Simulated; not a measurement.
# Sb2O, before and after

The guess for Sb2O was made by a generator: species swapped into a database cell of Ta2H (C222, No. 21), with Sb on the Ta sites and O on the H sites. Its size is a rough estimate.

POSCAR.start

```
Sb O
1.0
     2.04451   -2.81808    0.00000
     2.04451    2.81808    0.00000
     0.00000    0.00000    5.65473
Sb O
2 1
Cartesian
  1.0223 1.4090 1.4961
  1.0223 -1.4090 4.1587
  0.0000 0.0000 0.0000
```

Computed with DFT PBE, scalar-relativistic, plane waves, PAW. Cutoff 420 eV, Gaussian smearing, Γ-centred meshes. Cell and atoms relax first on a coarse mesh, the cell is then made exact in the group found at 0.06 to 0.08 Å, and last on a converged mesh; the steps can't lower the symmetry of their start. No spin polarisation.

POSCAR.end

```
Sb O
1.0
     3.13907    0.00000    0.00000
     0.00000    3.13907    0.00000
     0.00000    0.00000    6.43033
Sb O
2 1
Cartesian
  0.0000 1.5695 1.7207
  1.5695 0.0000 4.7096
  0.0000 0.0000 0.0000
```

The symmetry goes from C222 (No. 21) to P-4m2 (No. 115). The volume per atom shrinks by 2.8 %, from 21.7 to 21.1 Å³. The shortest distance goes from 2.30 Å (Sb–O) to 2.33 Å (Sb–O).

```yaml
Volume_per_atom: 21.1 Å³
Density: 6.8 g/cm³
Energy_over_the_elements: −0.34 eV/atom
Gap_on_the_12×12×6_mesh_of_the_3-atom_cell: 0 eV (a metal)
```

The zero of energy is the elements' standard structures at the same level (O₂ as a molecule); no fitted shifts are applied.

The last run used Gaussian smearing of 0.10 eV. No dispersion correction is applied, so the spacing and binding between layers, chains or molecules are poorly described. Spin–orbit coupling, which can matter for Sb, is left out. Symmetry constrained the relaxation, so the result can be a saddle point. Another cell of the same search, in P1, lies 84 meV/atom lower, so this cell isn't the stable form at this level.

Cost: 3 of the runs behind this (PBE cell relaxation; inputs of 3 atoms) took 22 s to 4 min of wall time each, on one thread of AMD EPYC 9R45 (Zen 5). Launch command: `dft run input.yaml --threads 1 --pin off --max-ram 2560MiB --backend cpu --events-out ev --progress --plain --runs-dir out`. The hosts were shared, so the times are rough. The program was a development build.
